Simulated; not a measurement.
Input

```yaml
crystal:
  lattice:
    - [-2.8269116129, 2.8275559933, 1.16490348]
    - [2.8275559933, -2.8269116129, 1.16490348]
    - [1.4731200581, 1.4731200581, -1.1637232962]
  atoms:
    - { symbol: Ni, position: [3.82578e-05, 0.9999617422, 0.0] }
    - { symbol: Ni, position: [0.7499617422, 0.2500382578, 0.5] }
hamiltonian:
  xc: r2scan
  pseudopotentials:
    kind: paw
    paw:
      Ni: "pseudopotentials/Ni.paw"
basis:
  ecutwfc: 500
  fft_grid_basis: typed
kpoints:
  mp_grid: { grid: [17, 17, 16], shift: [0, 0, 0] }
magnetization:
  spin_polarized: false
scf:
  occupations: { method: fermi_dirac, width: 0.1 }
  lower_state_search: "off"
output:
  stress: true
```

and its output:

```
Engine: dft, x86_64-unknown-linux-gnu
Pseudopotentials: kind: paw
Pseudopotential: Ni, paw, valence charge 18, recommended cutoff 500 eV (meta_gga) 
Functional definition: r2SCAN
  parameter k0 = 0.174
  parameter k1 = 0.065
  parameter a1 = 4.9479
  exchange = r2scan_x(k0 = k0, k1 = k1, a1 = a1)
  correlation = r2scan_c
Crystal: 2 atoms, lattice volume = 19.411 Å³
Basis set: ecut = 500 eV, 501 PW (Γ), exchange–correlation on 128×128×72 points (64 copies of the dense FFT grid, shifted against one another)
Bands: 22, of which v1, the nominal top of the filled ones, is band 18 counted from 1 (17 counted from 0)
Symmetry: 4 space group operations
Space group: C2/c (ITA 15), of the structure as read, at distance tolerance 2.7e-5 Å
k-points: 1233 of 4624
Non-local potential: Ni, projectors of the file, l = 0: 3, l = 1: 2, l = 2: 3, l = 3: 1
PAW form: soft (Blöchl's): semilocal exchange-correlation on the pseudo side does not see the compensation charge
PAW frozen core: Ni, regenerated for the run's functional (the file was generated under x = pbe(κ = 0.804, μ = 0.2195149727645171), c = pbe(β = 0.06672455060314922))
PAW one-centre angular grid: Ni, 590 points (default); XC on 160 Gauss nodes
Initial density: superposition of atomic densities (neutral atoms: chi_scale 0, normalization atom), corrected by the library's trained network
Initial wavefunctions: pseudopotential atomic-orbital guess
Functional: x = r2scan, c = r2scan; τ floored in thin density (d = 2e-4 eV/Å³)
SCF iter   1: F=-11690.137119 eV  HF=-11690.026078 eV  |F-HF|=1.11e-1  |Δ(HF+E_count)|=         —  Δρ=1.95e-2  dr2=3.91e-2  dr2_τ=7.90e-2  ethr=1.77e-3  ⟨swp⟩=5.5  Hψ=107834  notcnv=0
SCF iter   2: F=-11690.147147 eV  HF=-11690.152448 eV  |F-HF|=5.30e-3  |Δ(HF+E_count)|=   1.26e-1  Δρ=1.02e-2  dr2=1.28e-2  dr2_τ=7.71e-4  ethr=1.08e-4  ⟨swp⟩=2.1  Hψ=68684  notcnv=0
SCF iter   3: F=-11690.150226 eV  HF=-11690.149550 eV  |F-HF|=6.76e-4  |Δ(HF+E_count)|=   2.90e-3  Δρ=2.32e-3  dr2=4.93e-4  dr2_τ=6.66e-5  ethr=3.55e-5  ⟨swp⟩=2.5  Hψ=43301  notcnv=0
SCF iter   4: F=-11690.150005 eV  HF=-11690.150290 eV  |F-HF|=2.84e-4  |Δ(HF+E_count)|=   7.39e-4  Δρ=2.62e-3  dr2=6.79e-4  dr2_τ=1.83e-6  ethr=1.37e-6  ⟨swp⟩=2.5  Hψ=49963  notcnv=0
SCF iter   5: F=-11690.150129 eV  HF=-11690.150352 eV  |F-HF|=2.23e-4  |Δ(HF+E_count)|=   6.28e-5  Δρ=1.66e-3  dr2=2.91e-4  dr2_τ=1.17e-6  ethr=1.37e-6  ⟨swp⟩=3.0  Hψ=58626  notcnv=0
SCF iter   6: F=-11690.150291 eV  HF=-11690.150305 eV  |F-HF|=1.44e-5  |Δ(HF+E_count)|=   4.73e-5  Δρ=4.70e-4  dr2=2.18e-5  dr2_τ=6.71e-7  ethr=8.08e-7  ⟨swp⟩=2.3  Hψ=44000  notcnv=0
SCF iter   7: F=-11690.150307 eV  HF=-11690.150307 eV  |F-HF|=3.10e-7  |Δ(HF+E_count)|=   2.12e-6  Δρ=7.58e-5  dr2=5.09e-7  dr2_τ=7.16e-9  ethr=6.05e-8  ⟨swp⟩=2.0  Hψ=39311  notcnv=0
SCF iter   8: F=-11690.150307 eV  HF=-11690.150307 eV  |F-HF|=2.52e-7  |Δ(HF+E_count)|=   4.43e-8  Δρ=5.77e-5  dr2=3.44e-7  dr2_τ=1.90e-9  ethr=2.78e-10  ⟨swp⟩=5.4  Hψ=117379  notcnv=0
SCF iter   9: F=-11690.150307 eV  HF=-11690.150307 eV  |F-HF|=3.72e-8  |Δ(HF+E_count)|=   4.48e-8  Δρ=2.21e-5  dr2=5.29e-8  dr2_τ=2.79e-10  ethr=2.78e-10  ⟨swp⟩=3.5  Hψ=116857  notcnv=0
SCF 1 converged in 9 iterations: F = -11690.150307 eV  dr2 = 5.29e-8
SCF converged after 9 iterations
Free energy (F): -11690.150307 eV
Harris-Foulkes:  -11690.150307 eV  (|F-HF|=3.72e-8)
Internal energy: -11690.003824 eV  (E = F + TS)
E sigma→0 (E₀):  -11690.077066 eV
Entropy (-TS):   -0.146483 eV (-73.242 meV/atom)
Fermi energy:    20.532773 eV
--- Per-component energies (eV) ---
  E_band       = -528.611995
  E_kinetic    = 569.686513
  E_local      = -6527.243594  (includes V_loc(G=0)·N_el)
  E_nonlocal   = 1281.810161
  E_hartree    = 2744.095873
  E_xc         = -159.521879
  E_vxc        = -236.882907  (∫ρ·V_xc dr)
  E_paw        = -3288.740840  (= ΣΔE_a)
  E_vpaw       = -1121.772065  (= ΣTr[D̂ρ^β])
  E_aug_tail   = 0.000473  (compensation charges beyond the density's cutoff)
  E_vtau       = 17.573177  (kinetic-family band-sum trace: ∫τ·v_τ [+ j·A + Jᵃ·Aᵃ] dr)
  E_ewald      = -6309.490394
  E_core_change = -0.600137  (= ΣΔE_core)
  E_smearing   = -0.146483  (= −TS)
  E_closure    = 0.000000  (closes the sum)
  Σ components = -11690.150307   (vs F -11690.150307, Δ=0.00e0)
--- Stress (GPa, compression-positive) ---
       22.892402       0.390937      -0.057168
        0.390937      22.892402      -0.057168
       -0.057168      -0.057168      22.362179
  P = ⅓ Tr σ = 22.7157 GPa (227.157 kbar)
```

Launched by

```sh
dft run input.yaml --threads 1 --pin off --max-ram 3584MiB --backend cpu --events-out ev --progress --plain --runs-dir out
```

On 1 thread of Intel(R) Xeon(R) Platinum 8259CL CPU @ 2.50GHz (Skylake/Cascade Lake) (shared host) this took about 110 s of wall time and 110 s of CPU time.
